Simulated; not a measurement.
# Sn3W: from a guess to a relaxed structure

Theory: DFT PBE, scalar-relativistic, plane waves, PAW. Cutoff 420 eV, Gaussian smearing, Γ-centred meshes. Cell and atoms relax first on a coarse mesh and then on a finer one. In between, the cell is made exact in the group found at 0.06 Å. In metals the finer mesh still leaves noise of several meV/atom or more. The steps can't lower the symmetry of their start. No spin polarisation.

The cell of Sn3W is invented: random cell by space group and Wyckoff sites (Fm-3m, No. 225). Its size is a rough estimate.

Space group Fm-3m (No. 225). a = 7.875 Å, b = 7.875 Å, c = 7.875 Å, α = 90.00°, β = 90.00°, γ = 90.00°
```
atom  site  symmetry       x       y       z
  Sn    8c      -43m  0.2500  0.7500  0.7500
  Sn    4b      m-3m  0.5000  0.0000  0.0000
   W    4a      m-3m  0.0000  0.0000  0.0000
```

The zero of energy is the elements' standard structures at the same level; no fitted shifts are applied. The references include grey tin.

**Question.** Which structure results?

**Answer.** The symmetry stays Fm-3m (No. 225). The end has the BiF3 (D0_3) type. The volume per atom shrinks by 26.6 %, from 30.5 to 22.4 Å³. The shortest distance goes from 3.41 Å (Sn–W and Sn–Sn) to 3.08 Å (Sn–W and Sn–Sn). The energy falls by about 0.43 eV/atom (the start's value is from the coarse mesh). Conventional cell: a = 7.104 Å. Around Sn on a site of symmetry -43m lie 4 Sn at 3.08 Å, 4 W at 3.08 Å and 6 Sn at 3.55 Å; Sn on a site of symmetry m-3m is surrounded by 8 Sn at 3.08 Å and 6 W at 3.55 Å; W has 8 Sn at 3.08 Å and 6 Sn at 3.55 Å.

```
Sn W
1.0
     0.00000    3.55197    3.55197
     3.55197    0.00000    3.55197
     3.55197    3.55197    0.00000
Sn W
3 1
Direct
  0.25000 0.25000 0.25000
  0.50000 0.50000 0.50000
  0.75000 0.75000 0.75000
  0.00000 0.00000 0.00000
```

**Question.** Give its energy and gap.

**Answer.** The energy over the elements is +0.84 eV/atom and the gap on the 12×12×12 mesh of the 4-atom cell is 0 eV (a metal).

The separate elements lie lower, so it is unstable against them.

The last run used Gaussian smearing of 0.10 eV. Spin–orbit coupling, which can matter for W, is left out. A structure relaxed within its symmetry needn't be a true minimum. Another cell of Sn3W relaxed alike, in Pm-3m, lies 0.42 eV/atom lower, so this cell isn't the stable form at this level.

Wall time of the runs with 4 atoms in the input, where recorded: PBE single point, 5.2 s; PBE cell relaxation (3 runs), 19 to 91 s each. They ran on one thread of Intel Xeon at 2.5 GHz (Skylake/Cascade Lake). Launch command: `dft run input.yaml --threads 1 --pin off --max-ram 2560MiB --backend cpu --events-out ev --progress --plain --runs-dir out`. This isn't a like-for-like benchmark. The hosts were shared, so the times are rough. The program was a development build.
